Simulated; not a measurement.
NaScSe2 (ordering on rocksalt): zone-centre phonons and dielectric response

Perturbation theory with PBEsol in a plane-wave code on the PBEsol cell, ground state and force constants on a 6×6×6 mesh. The cell comes from a prototype generator: it can be a known phase or a hypothetical one. Spin polarisation is off.

It is trigonal, R-3m (No. 166); a = 3.884 Å, c = 20.603 Å in the conventional setting, 22.42 Å³ an atom. Na has 6 Se at 2.96 Å; Sc has 6 Se at 2.70 Å; Se has 3 Sc at 2.70 Å and 3 Na at 2.96 Å.

```cif
data_structure
_symmetry_space_group_name_H-M 'R-3m:H'
_symmetry_Int_Tables_number 166
_cell_length_a 3.8835
_cell_length_b 3.8835
_cell_length_c 20.6029
_cell_angle_alpha 90.000
_cell_angle_beta 90.000
_cell_angle_gamma 120.000
_cell_volume 269.10
loop_
_atom_site_label
_atom_site_type_symbol
_atom_site_symmetry_multiplicity
_atom_site_Wyckoff_symbol
_atom_site_fract_x
_atom_site_fract_y
_atom_site_fract_z
_atom_site_occupancy
Na1 Na 3 a 0.00000 0.00000 0.00000 1
Sc1 Sc 3 b 0.66667 0.33333 0.83333 1
Se1 Se 6 c 0.33333 0.66667 0.90629 1
```

Optical modes without the longitudinal term:
```tsv
ω (cm⁻¹)	degeneracy	IR intensity, summed over the level ((D/Å)²/amu)
129	2	0.00
131	2	0.10
173	1	5.02
173	1	0.00
176	2	32.79
283	1	1.17
```

All optical modes at Γ are real, from 129 to 283 cm⁻¹ without the longitudinal term; this says nothing of other wave vectors. With the long-range field the highest mode reaches 297 cm⁻¹. By the program's warning the force constants, and with them frequencies and ε⁰, aren't converged on this mesh. Of the real levels 4 are infrared active, the strongest at 176 cm⁻¹.

The electronic dielectric tensor ε∞ is 8.36 along x and y, 5.41 along z. With the ions relaxed, ε⁰ is 21.0 along x and y, 9.7 along z. Born charges, averaged over directions: Na +1.30, Sc +3.56, Se -2.43 e.

Wall times: PBE band structure (4 atoms), 7.2 s; PBE relaxation (4 atoms), 15 s; PBEsol relaxation (4 atoms), 25 s; PBEsol phonon run, 4.7 min. They ran on 2 threads of Arm Neoverse V2. Launch command: `dft run input.yaml --threads 2 --pin off --max-ram 2211MiB --backend cpu --events-out ev --progress --plain --runs-dir out`. The times give a sense of scale, and aren't a controlled comparison. The hosts were shared with other jobs. The program was a development build.
